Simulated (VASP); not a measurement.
# Br2 on the (1 1 0) face of CdTe

Wanted: the adsorption energy and geometry of Br2 on the (1 1 0) face of CdTe. The molecule starts over a bridge site, upright. The start is a cell from a database of measured crystal structures.

Program: VASP 6.6.1. Level of theory: vdW-DF-cx; plane waves and PAW (Cd, Te), in the first sound run; inputs show where later runs differ. Results are calculated unless marked as measured.

The database entry behind the starting cell differs from later determinations by our own check (an axis about 1.1 % short against later determinations), so it need not match the best structure at ambient conditions.

## Step 1: Starting point

The cell holds 12 atoms: 6 Cd and 6 Te. Cell: a = 9.065 Å, b = 6.410 Å, c = 24.917 Å, α = 90.0°, β = 90.0°, γ = 90.0°. It derives from CdTe. the (1 1 0) slab of CdTe, cut from the database cell. Vacuum lies along c.

## Step 2: Surface relaxation

The free atoms relax, while those held by selective dynamics keep their cut positions.

Input file INCAR:

```
SYSTEM = CdTe
PREC = Normal
ENCUT = 300
EDIFF = 1E-05
NELM = 120
ISMEAR = 0
SIGMA = 0.05
LREAL = Auto
ALGO = Fast
GGA = CX
AGGAC = 0
LUSE_VDW = .TRUE.
LASPH = .TRUE.
NBANDS = 66
LORBIT = 11
LWAVE = .FALSE.
LCHARG = .FALSE.
NCORE = 4
IBRION = 2
NSW = 40
ISIF = 2
EDIFFG = -0.03
POTIM = 0.4
MAXMIX = 40
IDIPOL = 3
LDIPOL = .TRUE.
DIPOL = 0.5 0.5 0.415
```

Input file POSCAR:

```
CdTe
1.0
    9.0651089348      0.0000000000      0.0000000000
    0.0000000000      6.4100000000      0.0000000000
    0.0000000000      0.0000000000     24.9165544674
Cd Te
6 6
Selective dynamics
Direct
    0.2500000000      0.5000000000      0.3238810600  F F F
    0.7500000000      0.5000000000      0.3238810600  F F F
    0.5000000000      0.0000000000      0.4148357400  T T T
    0.0000000000      0.0000000000      0.4148357400  T T T
    0.7500000000      0.5000000000      0.5057904200  T T T
    0.2500000000      0.5000000000      0.5057904200  T T T
    0.5000000000      0.2500000000      0.3238810600  F F F
    0.0000000000      0.2500000000      0.3238810600  F F F
    0.7500000000      0.7500000000      0.4148357400  T T T
    0.2500000000      0.7500000000      0.4148357400  T T T
    0.0000000000      0.2500000000      0.5057904200  T T T
    0.5000000000      0.2500000000      0.5057904200  T T T
```

Input file KPOINTS:

```
Automatic mesh
0
Gamma
2 3 1
0 0 0
```

The projector-augmented-wave data sets are Cd and Te (PBE family, release 64).

Command:

```bash
> mpirun -np 4 vasp_std
```

What it wrote:

```text
[banner, memory and clock lines left out]
running    4 mpi-ranks, on    1 nodes
 distrk:  each k-point on    4 cores,    1 groups
 distr:  one band on    4 cores,    1 groups

 POSCAR found type information on POSCAR CdTe
 POSCAR found :  2 types and      12 ions
|                                                                             |
|               ----> ADVICE to this user running VASP <----                  |
|                                                                             |
|     You have switched on vdW-DFT.                                           |
|     This routine was written and supplied by Jiri Klimes. We recommend      |
|     that you carefully read and cite the following publications:            |
|       J. Klimes, D.R. Bowler, A. Michelides                                 |
|          J. Phys.: Cond Matt. 22 022201 (2010)                              |
|       J. Klimes, D.R. Bowler, A. Michelides                                 |
|          Phys. Rev. B. 83, 195131 (2011)                                    |
|     and references therein.                                                 |
|                                                                             |

|                                                                             |
|               ----> ADVICE to this user running VASP <----                  |
|                                                                             |
|     You enforced a specific xc type in the INCAR file but a different       |
|     [... a line on the potential file left out ...]
|     I HOPE YOU KNOW WHAT YOU ARE DOING!                                     |
|                                                                             |

 LDA part: xc-table for (Slater+PW92), standard interpolation
 POSCAR, INCAR and KPOINTS ok, starting setup
 FFT: planning ... GRIDC
 FFT: planning ... GRID_SOFT
 FFT: planning ... GRID
 WAVECAR not read
 entering main loop
       N       E                     dE             d eps       ncg     rms          rms(c)
DAV:   1     0.830133916194E+03    0.83013E+03   -0.26988E+04   528   0.773E+02
DAV:   2     0.912658535114E+02   -0.73887E+03   -0.71262E+03   718   0.220E+02
DAV:   3     0.563340875708E+01   -0.85632E+02   -0.85208E+02   606   0.864E+01
DAV:   4     0.344002425673E+01   -0.21934E+01   -0.21902E+01   648   0.149E+01
DAV:   5     0.339403527289E+01   -0.45989E-01   -0.45981E-01   638   0.220E+00    0.135E+01
RMM:   6     0.572190148532E+01    0.23279E+01   -0.46328E+00   528   0.691E+00    0.106E+01
RMM:   7     0.593350906459E+01    0.21161E+00   -0.28554E+00   528   0.374E+00    0.251E+00
RMM:   8     0.597110593260E+01    0.37597E-01   -0.17601E-01   528   0.141E+00    0.117E+00
RMM:   9     0.597994678119E+01    0.88408E-02   -0.56285E-02   528   0.664E-01    0.497E-01
RMM:  10     0.597967246680E+01   -0.27431E-03   -0.75502E-03   539   0.327E-01    0.155E-01
RMM:  11     0.597944784138E+01   -0.22463E-03   -0.28834E-03   542   0.155E-01    0.607E-02
RMM:  12     0.597913443868E+01   -0.31340E-03   -0.10594E-03   538   0.895E-02    0.484E-02
RMM:  13     0.597891925973E+01   -0.21518E-03   -0.30457E-04   412   0.375E-02    0.406E-02
RMM:  14     0.597860869536E+01   -0.31056E-03   -0.15543E-04   386   0.344E-02    0.996E-03
RMM:  15     0.597860579378E+01   -0.29016E-05   -0.18789E-05   342   0.120E-02
   1 F= 0.59786058E+01 E0= 0.59786058E+01  d E =0.597861E+01
 curvature:   0.00 expect dE= 0.000E+00 dE for cont linesearch  0.000E+00
 trial: gam= 0.00000 g(F)=  0.165E+00 g(S)=  0.000E+00 ort = 0.000E+00 (trialstep = 0.100E+01)
 search vector abs. value=  0.165E+00
 bond charge predicted
       N       E                     dE             d eps       ncg     rms          rms(c)
DAV:   1     0.584908072847E+01   -0.12953E+00   -0.24140E+01   556   0.178E+01    0.865E-01
RMM:   2     0.583530353494E+01   -0.13777E-01   -0.21136E-01   528   0.176E+00    0.320E-01
RMM:   3     0.582874382441E+01   -0.65597E-02   -0.33002E-02   529   0.715E-01    0.213E-01
RMM:   4     0.582835841711E+01   -0.38541E-03   -0.67383E-03   528   0.301E-01    0.164E-01
RMM:   5     0.582815943881E+01   -0.19898E-03   -0.18056E-03   547   0.149E-01    0.734E-02
RMM:   6     0.582803284082E+01   -0.12660E-03   -0.33356E-04   520   0.585E-02    0.284E-02
RMM:   7     0.582812595386E+01    0.93113E-04   -0.92107E-05   400   0.292E-02    0.134E-02
RMM:   8     0.582802104313E+01   -0.10491E-03   -0.36157E-05   357   0.168E-02    0.458E-03
RMM:   9     0.582799928473E+01   -0.21758E-04   -0.10973E-05   319   0.924E-03    0.364E-03
RMM:  10     0.582798101555E+01   -0.18269E-04   -0.33701E-06   249   0.523E-03    0.159E-03
RMM:  11     0.582796687137E+01   -0.14144E-04   -0.19282E-06   222   0.400E-03    0.107E-03
RMM:  12     0.582795262635E+01   -0.14245E-04   -0.47263E-06   260   0.512E-03    0.106E-03
RMM:  13     0.582795187423E+01   -0.75212E-06   -0.32524E-07   116   0.210E-03
   2 F= 0.58279519E+01 E0= 0.58279519E+01  d E =-.150654E+00
[... from here on, the cycles between the ionic steps are left out ...]
   3 F= 0.55199567E+01 E0= 0.55199567E+01  d E =-.458649E+00
   4 F= 0.54410709E+01 E0= 0.54410709E+01  d E =-.537535E+00
   5 F= 0.53991273E+01 E0= 0.53991273E+01  d E =-.579479E+00
   6 F= 0.52322566E+01 E0= 0.52322566E+01  d E =-.166871E+00
   7 F= 0.49323673E+01 E0= 0.49323673E+01  d E =-.466760E+00
   8 F= 0.49149148E+01 E0= 0.49149148E+01  d E =-.484212E+00
   9 F= 0.47993660E+01 E0= 0.47993660E+01  d E =-.115549E+00
  10 F= 0.47827285E+01 E0= 0.47827285E+01  d E =-.132186E+00
  11 F= 0.47821399E+01 E0= 0.47821399E+01  d E =-.132775E+00
  12 F= 0.47821743E+01 E0= 0.47821743E+01  d E =-.132740E+00
  13 F= 0.47708485E+01 E0= 0.47708485E+01  d E =-.113258E-01
  14 F= 0.47580931E+01 E0= 0.47580931E+01  d E =-.240812E-01
  15 F= 0.47577408E+01 E0= 0.47577408E+01  d E =-.244336E-01
  16 F= 0.47489243E+01 E0= 0.47489243E+01  d E =-.881650E-02
  17 F= 0.47465991E+01 E0= 0.47465991E+01  d E =-.111417E-01
  18 F= 0.47388738E+01 E0= 0.47388738E+01  d E =-.772528E-02
  19 F= 0.47312191E+01 E0= 0.47312191E+01  d E =-.153800E-01
  20 F= 0.47245536E+01 E0= 0.47245536E+01  d E =-.666548E-02
  21 F= 0.47246172E+01 E0= 0.47246172E+01  d E =-.660189E-02
  22 F= 0.47196968E+01 E0= 0.47196968E+01  d E =-.492041E-02
  23 F= 0.47178067E+01 E0= 0.47178067E+01  d E =-.681052E-02
  24 F= 0.47171822E+01 E0= 0.47171822E+01  d E =-.624515E-03
  25 F= 0.47166990E+01 E0= 0.47166990E+01  d E =-.110767E-02
  26 F= 0.47167090E+01 E0= 0.47167090E+01  d E =-.109765E-02
  27 F= 0.47166956E+01 E0= 0.47166956E+01  d E =-.111105E-02
  28 F= 0.47166990E+01 E0= 0.47166990E+01  d E =-.110768E-02
 curvature:  -1.37 expect dE=-0.332E-03 dE for cont linesearch -0.241E-05
 trial: gam= 0.37404 g(F)=  0.243E-03 g(S)=  0.000E+00 ort =-0.455E-04 (trialstep = 0.453E+01)
 search vector abs. value=  0.373E-03
 bond charge predicted
       N       E                     dE             d eps       ncg     rms          rms(c)
DAV:   1     0.471740119068E+01    0.70090E-03   -0.21301E+00   530   0.512E+00    0.171E-01
RMM:   2     0.471792536856E+01    0.52418E-03   -0.11902E-02   528   0.434E-01    0.147E-01
RMM:   3     0.471656009023E+01   -0.13653E-02   -0.24331E-03   528   0.191E-01    0.720E-02
RMM:   4     0.471630661862E+01   -0.25347E-03   -0.52321E-04   530   0.825E-02    0.603E-02
RMM:   5     0.471625180975E+01   -0.54809E-04   -0.11077E-04   488   0.374E-02    0.311E-02
RMM:   6     0.471634111579E+01    0.89306E-04   -0.70897E-05   383   0.239E-02    0.229E-02
RMM:   7     0.471633622858E+01   -0.48872E-05   -0.14905E-05   329   0.124E-02
  29 F= 0.47163362E+01 E0= 0.47163362E+01  d E =-.362768E-03
 trial-energy change:   -0.000363  1 .order   -0.000686   -0.001026   -0.000347
 step:   6.8506(harm=  6.8506)  dis= 0.01381  next Energy=     4.715924 (dE=-0.775E-03)
 reached required accuracy - stopping structural energy minimisation
```

Elapsed: 24 min, on 4 MPI ranks of AMD EPYC 7R43, shared host; peak memory 1.5 GiB.

Lines that name or quote the potential files are left out of all logs, and their timing lines are given in words.

OUTCAR, selected parts (step 2):

```text
ion  position               nearest neighbor table
   1  0.250  0.500  0.324-   7 2.78   8 2.78  10 2.78
   2  0.750  0.500  0.324-   7 2.78   8 2.78   9 2.78
   3  0.500  0.000  0.415-   9 2.78  10 2.78  12 2.78   7 2.78
   4  0.000  0.000  0.415-   9 2.78  10 2.78  11 2.78   8 2.78
   5  0.750  0.500  0.506-  11 2.78  12 2.78   9 2.78
   6  0.250  0.500  0.506-  11 2.78  12 2.78  10 2.78
   7  0.500  0.250  0.324-   1 2.78   2 2.78   3 2.78
   8  0.000  0.250  0.324-   1 2.78   2 2.78   4 2.78
   9  0.750  0.750  0.415-   3 2.78   4 2.78   5 2.78   2 2.78
  10  0.250  0.750  0.415-   3 2.78   4 2.78   6 2.78   1 2.78
  11  0.000  0.250  0.506-   5 2.78   6 2.78   4 2.78
  12  0.500  0.250  0.506-   5 2.78   6 2.78   3 2.78

  LATTYP: Found a simple orthorhombic cell.
 ALAT       =     6.4100000000
 B/A-ratio  =     1.4142135624
 C/A-ratio  =     3.8871379824

 Subroutine GETGRP returns: Found  4 space group operations
 (whereof  2 operations were pure point group operations)

The static configuration has the point symmetry C_1h.
 The point group associated with its full space group is C_2v.

 Found      4 irreducible k-points:

   k-points           NKPTS =      4   k-points in BZ     NKDIM =      4   number of bands    NBANDS=     66

   dimension x,y,z NGX =    40 NGY =   28 NGZ =  108
   dimension x,y,z NGXF=    80 NGYF=   56 NGZF=  216

   ENCUT  =  300.0 eV  22.05 Ry    4.70 a.u.  12.80  9.05 35.19*2*pi/ulx,y,z

   NELECT =     108.0000    total number of electrons

 k-points in reciprocal lattice and weights: Automatic mesh
   0.00000000  0.00000000  0.00000000       0.167
   0.50000000  0.00000000  0.00000000       0.167
   0.00000000  0.33333333  0.00000000       0.333
   0.50000000  0.33333333  0.00000000       0.333

 dipolmoment           0.000000      0.000000      0.120736 electrons x Angstroem

 average (electrostatic) potential at core
       1 -44.3797       2 -44.3797       3 -44.1929       4 -44.1929       5 -44.3124
       6 -44.3124       7 -96.2737       8 -96.2737       9 -96.6469      10 -96.6469
      11 -96.3697      12 -96.3697

 E-fermi :  -2.7178

 k-point     1 :       0.0000    0.0000    0.0000
  band No.  band energies     occupation
    ...
     50      -3.8212      2.00000
     51      -3.6197      2.00000
     52      -3.6072      2.00000
     53      -3.5549      2.00000
     54      -2.9643      2.00000
     55      -1.8517      0.00000
     56      -1.3142      0.00000
     57      -0.7280      0.00000
     58      -0.6560      0.00000
     59      -0.1853      0.00000
    ...

 k-point     2 :       0.5000    0.0000    0.0000
  band No.  band energies     occupation
    ...
     50      -4.2844      2.00000
     51      -3.7736      2.00000
     52      -3.7736      2.00000
     53      -3.6259      2.00000
     54      -3.6259      2.00000
     55      -1.1755      0.00000
     56      -1.1755      0.00000
     57      -0.4315      0.00000
     58      -0.4315      0.00000
     59       0.0504      0.00000
    ...

 k-point     3 :       0.0000    0.3333    0.0000
  band No.  band energies     occupation
    ...
     50      -3.7625      2.00000
     51      -3.6084      2.00000
     52      -3.5399      2.00000
     53      -3.5353      2.00000
     54      -3.3771      2.00000
     55      -1.4756      0.00000
     56      -1.3387      0.00000
     57      -0.7475      0.00000
     58      -0.5152      0.00000
     59      -0.2218      0.00000
    ...

Total vdW correction in eV:     26.2363355

  Total       -0.0473405     -1.7564134      0.1583063      0.0000000      0.3929211      0.0000000
  in kB       -0.0523871     -1.9436510      0.1751822      0.0000000      0.4348074      0.0000000
  external PRESSURE =      -0.6069520 kB  Pullay stress =       0.0000000 kB

  energy-cutoff  :      300.00
  volume of cell :     1447.83
      direct lattice vectors                 reciprocal lattice vectors
     9.065108935  0.000000000  0.000000000     0.110313070  0.000000000  0.000000000
     0.000000000  6.410000000  0.000000000     0.000000000  0.156006240  0.000000000
     0.000000000  0.000000000 24.916554467     0.000000000  0.000000000  0.040133960

 POSITION                                       TOTAL-FORCE (eV/Angst)
 -----------------------------------------------------------------------------------
      2.26628      3.20500      8.07000         0.000000     -0.222234      0.575144
      6.79883      3.20500      8.07000         0.000000     -0.222234      0.575144
      4.53255      0.38036     10.62175         0.000000      0.000379     -0.012284
      0.00000      0.38036     10.62175         0.000000      0.000379     -0.012284
      6.79883      3.03772     12.04209         0.000000      0.012123      0.021132
      2.26628      3.03772     12.04209         0.000000      0.012123      0.021132
      4.53255      1.60250      8.07000         0.000000      0.187375     -0.565331
      0.00000      1.60250      8.07000         0.000000      0.187375     -0.565331
      6.79883      5.11423     10.18653         0.000000      0.000835     -0.012337
      2.26628      5.11423     10.18653         0.000000      0.000835     -0.012337
      0.00000      1.75675     13.03524         0.000000      0.021522     -0.006323
      4.53255      1.75675     13.03524         0.000000      0.021522     -0.006323
 -----------------------------------------------------------------------------------
    total drift:                                0.000000     -0.098442      0.022071

  FREE ENERGIE OF THE ION-ELECTRON SYSTEM (eV)
  ---------------------------------------------------
  free  energy   TOTEN  =         4.7163362286 eV

  energy  without entropy=        4.7163362286  energy(sigma->0) =        4.71633623

Total vdW correction in eV:     26.2363452

 reached required accuracy - stopping structural energy minimisation

 vacuum level on the upper side and lower side of the slab         1.175         1.325

 total charge
# of ion       s       p       d       tot
------------------------------------------
    1        0.506   0.250   9.508  10.264
    2        0.506   0.250   9.508  10.264
    3        0.476   0.312   9.502  10.290
    4        0.476   0.312   9.502  10.290
    5        0.510   0.267   9.500  10.277
    6        0.510   0.267   9.500  10.277
    7        1.368   2.009   0.017   3.395
    8        1.368   2.009   0.017   3.395
    9        1.357   2.030   0.020   3.408
   10        1.357   2.030   0.020   3.408
   11        1.373   1.996   0.019   3.389
   12        1.373   1.996   0.019   3.389
--------------------------------------------------
tot         11.182  13.729  57.132  82.043

[... 1 further part left out ...]
```

CONTCAR:

```
CdTe
   1.00000000000000
     9.0651089347999996    0.0000000000000000    0.0000000000000000
     0.0000000000000000    6.4100000000000001    0.0000000000000000
     0.0000000000000000    0.0000000000000000   24.9165544674000010
  Cd              Te
     6     6
Selective dynamics
Direct
     0.2500000000000000    0.5000000000000000    0.3238810599999979   F   F   F
     0.7500000000000000    0.5000000000000000    0.3238810599999979   F   F   F
     0.5000000000000000    0.0593389818640006    0.4262929568303138   T   T   T
     0.0000000000000000    0.0593389818640006    0.4262929568303138   T   T   T
     0.7500000000000000    0.4739038571740483    0.4832965867474186   T   T   T
     0.2500000000000000    0.4739038571740483    0.4832965867474186   T   T   T
     0.5000000000000000    0.2500000000000000    0.3238810599999979   F   F   F
     0.0000000000000000    0.2500000000000000    0.3238810599999979   F   F   F
     0.7500000000000000    0.7978515447326447    0.4088258171753901   T   T   T
     0.2500000000000000    0.7978515447326447    0.4088258171753901   T   T   T
     0.0000000000000000    0.2740646812434261    0.5231557465460481   T   T   T
     0.5000000000000000    0.2740646812434261    0.5231557465460481   T   T   T
```

The gap is read on the k-mesh alone, so it is an upper bound where the band edges lie off the mesh. The PAW data sets were made with PBE, which is usual practice but a small mismatch for other functionals. The run keeps the 2 symmetry operations of its start, so it cannot find a distortion of lower symmetry.

Step by step (22 of 29):

```tsv
step	energy less that of the first step (eV)	largest force (eV/Å)
1	0.0000	1.0474
2	-0.1507	0.8503
4	-0.5375	1.1109
5	-0.5795	0.9987
6	-0.7463	0.9328
8	-1.0637	0.7776
9	-1.1792	0.4204
10	-1.1959	0.2333
12	-1.1964	0.2488
13	-1.2078	0.1746
14	-1.2205	0.2029
16	-1.2297	0.1086
17	-1.2320	0.2053
18	-1.2397	0.1766
20	-1.2541	0.0946
21	-1.2540	0.1029
22	-1.2589	0.0878
24	-1.2614	0.0683
25	-1.2619	0.0406
26	-1.2619	0.0379
28	-1.2619	0.0393
29	-1.2623	0.0244
```

The atoms that moved most (Å):

```tsv
atom	dx	dy	dz	length
Cd6	0.000	-0.167	-0.560	0.585
Cd5	0.000	-0.167	-0.560	0.585
Cd4	0.000	0.380	0.285	0.476
Cd3	0.000	0.380	0.285	0.476
Te11	0.000	0.154	0.433	0.459
Te12	0.000	0.154	0.433	0.459
Te9	0.000	0.307	-0.150	0.341
Te10	0.000	0.307	-0.150	0.341
```

The relaxed structure:

```cif
data_structure
_symmetry_space_group_name_H-M 'P 1'
_symmetry_Int_Tables_number 1
_cell_length_a 9.0651
_cell_length_b 6.4100
_cell_length_c 24.9166
_cell_angle_alpha 90.000
_cell_angle_beta 90.000
_cell_angle_gamma 90.000
_cell_volume 1447.83
loop_
_atom_site_label
_atom_site_type_symbol
_atom_site_fract_x
_atom_site_fract_y
_atom_site_fract_z
_atom_site_occupancy
Cd1 Cd 0.25000 0.50000 0.32388 1
Cd2 Cd 0.75000 0.50000 0.32388 1
Cd3 Cd 0.50000 0.05934 0.42629 1
Cd4 Cd 0.00000 0.05934 0.42629 1
Cd5 Cd 0.75000 0.47390 0.48330 1
Cd6 Cd 0.25000 0.47390 0.48330 1
Te7 Te 0.50000 0.25000 0.32388 1
Te8 Te 0.00000 0.25000 0.32388 1
Te9 Te 0.75000 0.79785 0.40883 1
Te10 Te 0.25000 0.79785 0.40883 1
Te11 Te 0.00000 0.27406 0.52316 1
Te12 Te 0.50000 0.27406 0.52316 1
```

A gap read on the k-mesh alone can miss the band edges.

Numbers from this step:

- electronic cycles: 276
- electrons: 108
- free energy (TOTEN): 4.716 eV
- Fermi energy: -2.718 eV
- metallic: no
- dipole moment: 0, 0, 0.1207 e·Å
- gap on the k-mesh: 1.113 eV
- least direct gap on the k-mesh: 1.113 eV

The run ended after 29 ionic steps, 1.262 eV below its first step, once the forces on the free atoms met EDIFFG = -0.03.

VASP counts the dipole in electrons times Å, so a positive number points the physical dipole along −c.

(Continued in part 2 of 6.)

[Lines on the potential files, build, host, timing and source positions are cut from VASP's logs without a mark.]

[Logs are printed without paths, hosts, clocks, repeated set-up lines and the standing remarks that a program may print on its own settings, such as how far it seeks lower states.]

[Hosts, paths, dates, database ids (printed as entryN), source tags and the programs' standing remarks are cut or masked in the printed files.]

[Runs that stopped without an error message from VASP are left out.]

[In band tables of VASP the shares of atoms and orbitals are scaled to a sum of 1 inside the atoms' spheres.]
